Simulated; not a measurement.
**Notes on MgF₂**

```
CELL_PARAMETERS angstrom
4.78371 0.00428 0.00000
0.00428 4.78707 0.00239
0.00000 0.00239 4.78997
ATOMIC_POSITIONS crystal
Mg 0.97176 0.00191 0.99704
Mg 0.53540 0.00233 0.51056
Mg 0.50418 0.50196 0.05428
Mg 0.03601 0.52648 0.49262
F 0.37311 0.33956 0.36799
F 0.14009 0.64510 0.83733
F 0.89997 0.13747 0.68256
F 0.63064 0.82668 0.15510
F 0.65750 0.65320 0.68533
F 0.83476 0.33798 0.15043
F 0.16384 0.90340 0.34823
F 0.37398 0.14404 0.82115
```

The numbers come from plane-wave PAW DFT: r2SCAN, no spin polarisation, 500 eV, 4×4×4 (shifted by 0, 0, 0.5 steps) k points, fermi-dirac occupations (width 0.1 eV). Nothing was relaxed.

(1) What does the stress say?

(2) What is the band gap?

(3) What is the character of the valence top and the conduction bottom?

(4) Which element gives electrons and which takes them?

(5) Which atom feels the largest force, and which way?

Origin: a known structure type with other elements, at an estimated volume, so it need not be a known compound. Caveats: an odd or shifted mesh can miss the band edges, so this level's true gap may be smaller; atoms or cell far from equilibrium.

Results:

(1) The pressure is 19.6 GPa (compression positive), so with the atoms held at these fractions the cell would first expand; the forces are large, so a full relaxation may end otherwise. The principal stresses 15.4, 18.0, 25.3 GPa differ, so its shape would change too.

(2) The gap on the k mesh is 7.89 eV; the mesh may miss the band edges, so the true gap of this level can be smaller.

(3) Within 0.7 eV of the edges, the states project mainly on F p (99 %) below the gap and on Mg s (69 %) and F s (22 %) above it.

(4) Bader charges in e: Mg +1.79, F -0.90. In the mean Mg gives up most and F takes most.

(5) The largest is on F7: 5.09 eV/Å, components (-2.10, 2.13, -4.11). It makes 167° with the line to a nearest neighbour, Mg1 at 1.67 Å, pointing away from it.

The run behind this (12 atoms in its input) needed 2.2 min (wall time) on one thread (processor not recorded). The program was a development build.
